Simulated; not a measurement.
Computed with an electronic-structure code, DFT PBE, scalar-relativistic, plane waves, PAW. All cells share a 420 eV cutoff and Γ-centred k meshes spaced at most about 0.3 Å⁻¹ (about 0.25 or finer for metals, 2π included). No spin polarisation.

All energies are static (0 K, no zero-point motion).

Task: Which of these relaxed structures of Ta2W is the lowest in energy?
A. Space group Fmmm (No. 69), orthorhombic, a = 3.250 Å, b = 4.675 Å, c = 13.774 Å. Ta is surrounded by 2 W at 2.78 Å, 6 Ta at 2.85–2.89 Å, 2 W at 3.24 Å and 4 Ta at 3.25–3.34 Å; W has 4 Ta at 2.78 Å, 4 W at 2.85 Å, 4 Ta at 3.24 Å and 2 W at 3.25 Å.
B. Space group I4/mmm (No. 139), tetragonal, a = 3.259 Å, c = 9.867 Å. Around Ta lie 4 W at 2.80 Å, 4 Ta at 2.90 Å, 5 Ta at 3.18–3.26 Å and 1 W at 3.35 Å; W has 8 Ta at 2.80 Å, 4 W at 3.26 Å and 2 Ta at 3.35 Å.
C. Space group P6/mmm (No. 191), hexagonal, a = 4.815 Å, c = 2.653 Å. Around Ta lie 5 Ta at 2.65–2.78 Å and 6 W at 3.08 Å; around W lie 2 W at 2.65 Å and 12 Ta at 3.08 Å.

Result: B. The next of these, A, lies 38 meV/atom higher. Forms: B MoSi2 (C11b) type, I4/mmm; A Fmmm; C P6/mmm. Counting all near atoms (those within 1.25 times the shortest distance at each site; a plus sign parts nearer from farther groups): B has Ta 14, W 8+6; A has Ta 8+6, W 8+6; C has Ta 5+6, W 2+12. Origin: A, invented, then shaken at random and relaxed again; B and C, invented.

These runs have no spin–orbit coupling, which can matter for Ta and W. Cells relaxed within their symmetry can be saddle points. Some types were kept out of the candidates beforehand, so the set may lack a known form.
